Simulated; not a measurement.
**HfGeTe, settings compared**

input.yaml:

```yaml
crystal:
  lattice:
    - [3.747523, 0.0, 0.0]
    - [0.0, 3.747523, 0.0]
    - [0.0, 0.0, 9.935532]
  atoms:
    - { symbol: Hf, position: [0.0, 0.5, 0.217] }
    - { symbol: Hf, position: [0.5, 0.0, 0.783] }
    - { symbol: Ge, position: [0.0, 0.0, 0.0] }
    - { symbol: Ge, position: [0.5, 0.5, 0.0] }
    - { symbol: Te, position: [0.0, 0.5, 0.645] }
    - { symbol: Te, position: [0.5, 0.0, 0.355] }
  symmetry: { tolerance: 0.0003 }
kpoints:
  mp_grid: { grid: [5, 5, 2], shift: [0, 0, 0] }
magnetization:
  spin_polarized: false
scf:
  occupations: { method: gaussian, width: 0.0168 }
hamiltonian:
  pseudopotentials: { kind: paw }
  xc: pbe
basis:
  ecutwfc: 420
output:
  forces: true
  stress: true
  eigenvalues: true
```

Launch command:

```bash
dft run input.yaml --threads 1 --pin off --max-ram 2560MiB --backend cpu --events-out ev --progress --plain --runs-dir out
```

Origin of the cell: a known structure type with other elements, at an estimated volume, so it need not be a known compound.

Output of this run (shortened):

```
SCF iter   1: F=—  HF=-53996.634748 eV  Δρ=2.99e-3  dr2=4.55e-2  defer=5
SCF iter   2: F=—  HF=-53996.632568 eV  Δρ=1.64e-3  dr2=4.83e-3  defer=54
SCF iter   3: F=—  HF=-53996.633577 eV  Δρ=5.36e-4  dr2=2.88e-4  defer=18
SCF iter   4: F=—  HF=-53996.633783 eV  Δρ=1.25e-4  dr2=1.51e-5  defer=18
SCF iter   5: F=—  HF=-53996.633780 eV  Δρ=4.31e-5  dr2=2.79e-6  defer=18
SCF iter   6: F=—  HF=-53996.633780 eV  Δρ=1.87e-5  dr2=4.93e-7  defer=18
SCF iter   7: F=—  HF=-53996.633780 eV  Δρ=8.72e-6  dr2=1.04e-7
SCF iter   8: F=-53996.633780 eV  HF=-53996.633780 eV  Δρ=2.05e-6  dr2=6.52e-9
SCF 1 converged in 8 iterations: F = -53996.633780 eV  dr2 = 6.52e-9
SCF converged after 8 iterations
Free energy (F): -53996.633780 eV
Harris-Foulkes:  -53996.633780 eV  (|F-HF|=3.38e-9)
Internal energy: -53996.633780 eV  (E = F + TS)
E sigma→0 (E₀):  -53996.633780 eV
Fermi energy:    13.994171 eV
--- Per-component energies (eV) ---
  E_band       = -774.438797
  E_kinetic    = 1428.539392
  E_local      = -20148.771461  (includes V_loc(G=0)·N_el)
  E_nonlocal   = -2273.062658
  E_hartree    = 9811.019552
  E_xc         = -1000.022847
  E_vxc        = -870.756900  (∫ρ·V_xc dr)
  E_paw        = -27216.670730  (= ΣΔE_a)
  E_vpaw       = 1467.572513  (= ΣTr[D̂ρ^β])
  E_aug_tail   = 0.000175  (compensation charges beyond the density's cutoff)
  E_ewald      = -14597.665203
  E_smearing   = -0.000000  (= −TS)
  Σ components = -53996.633780   (vs F -53996.633780, Δ=0.00e0)
--- Forces (eV/Å), atoms counted from 1 ---
  atom   1  Hf     0.000000     0.000000     0.002760
  atom   2  Hf     0.000000     0.000000    -0.002760
  atom   3  Ge     0.000000     0.000000     0.000000
  atom   4  Ge     0.000000     0.000000     0.000000
  atom   5  Te     0.000000     0.000000     0.354920
  atom   6  Te     0.000000     0.000000    -0.354920
  max |Σ_I F_I| component: 0.00e0 eV/Å
--- Stress (GPa, compression-positive) ---
       -0.322904       0.000000       0.000000
        0.000000      -0.322904       0.000000
        0.000000       0.000000      -1.111973
  P = ⅓ Tr σ = -0.5859 GPa (-5.859 kbar)
```

The same input was run again with these changes:

1. `scf.occupations.method` gaussian → cold; `scf.occupations.width` 0.0168 → 0.025; `basis.ecutrho_ratio` default → 4
2. `scf.lower_state_search` default → standard; `scf.occupations.width` 0.0168 → 0.15
3. `scf.convergence.dr2_threshold` default → 1.0e-08
4. `basis.ecutwfc` misspelt as ECUTWFC; `scf.max_iter` default → 100

| run | end | SCF iterations | P (GPa) | max force component (eV/Å) | moment (μB) | ΔE(σ→0) (meV/atom) |
| --- | --- | --- | --- | --- | --- | --- |
| base | converged | 8 | -0.59 | 0.355 | – | 0 |
| 1 | converged | 8 | -0.59 | 0.355 | – | 0.00 |
| 2 | converged | 7 | -0.57 | 0.358 | – | 0.27 |
| 3 | converged | 8 | -0.59 | 0.355 | – | 0.00 |
| 4 | input refused | 0 | – | – | – | – |

Energies are compared only where functional, datasets, charge and starting cell are the same.

Caveats of the base run: no moments, though an odd count or open d shells may carry them; no spin-orbit coupling, though heavy elements are present; the k mesh is coarse if the cell is a metal.

Time of the base run: 8.3 s on 1 thread of Intel(R) Xeon(R) Platinum 8175M CPU @ 2.50GHz (Skylake/Cascade Lake), with other jobs on the host, peak memory 0.54 GiB, from the program's own first density.
